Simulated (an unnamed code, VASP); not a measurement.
## Ni in VASP and in the unnamed code

File INCAR:

```
ALGO = Normal
EDIFF = 1E-6
ENCUT = 520
GGA = PE
ISIF = 2
ISMEAR = -1
LASPH = True
LCHARG = False
LREAL = False
LWAVE = False
NBANDS = 11
NELM = 80
PREC = Accurate
SIGMA = 0.1
```

Contents of KPOINTS:

```
k-points
0
Gamma
  25 25 25
```

File POSCAR:

```
Ni
1.0
    0.0000000000      1.7803709779      1.7803709779
    1.7803709779      0.0000000000      1.7803709779
    1.7803709779      1.7803709779      0.0000000000
Ni
1
Direct
    0.0000000000      0.0000000000      0.0000000000
```

Input for the unnamed code:

```yaml
crystal:
  lattice:
    - [0.0, 1.7803709779, 1.7803709779]
    - [1.7803709779, 0.0, 1.7803709779]
    - [1.7803709779, 1.7803709779, 0.0]
  atoms:
    - { symbol: Ni, position: [0.0, 0.0, 0.0] }
hamiltonian:
  xc: pbe
  pseudopotentials:
    kind: paw
    paw:
      Ni: "pseudopotentials/Ni.paw"
basis:
  ecutwfc: 420
  fft_grid_basis: typed
kpoints:
  mp_grid: { grid: [25, 25, 25], shift: [0, 0, 0] }
magnetization:
  spin_polarized: false
scf:
  occupations: { method: fermi_dirac, width: 0.1 }
output:
  stress: true
```

Alike in both runs: task single point; functional PBE; k mesh 25 × 25 × 25; occupations fermi-dirac, width 0.1 eV; no spin polarisation.

|  | VASP | unnamed code |
| --- | --- | --- |
| version | VASP 6.6.1 | unnamed code |
| potentials or method | VASP PAW PBE potentials, release 64 (Ni) | plane waves (420 eV) with PAW, scalar-relativistic |
| plane-wave cutoff (eV) | 520 | 420 |
| valence electrons in the cell | 10 | 18 |

```tsv
	VASP	unnamed code	unnamed code less VASP
pressure (GPa)	-7.0	-7.1	-0.13
```

The two sets of potentials don't hold the same shells in valence.

Caveats: the run has no spin polarisation. Spin polarisation is off, so any magnetic state and its effect on volume and gap are missing.
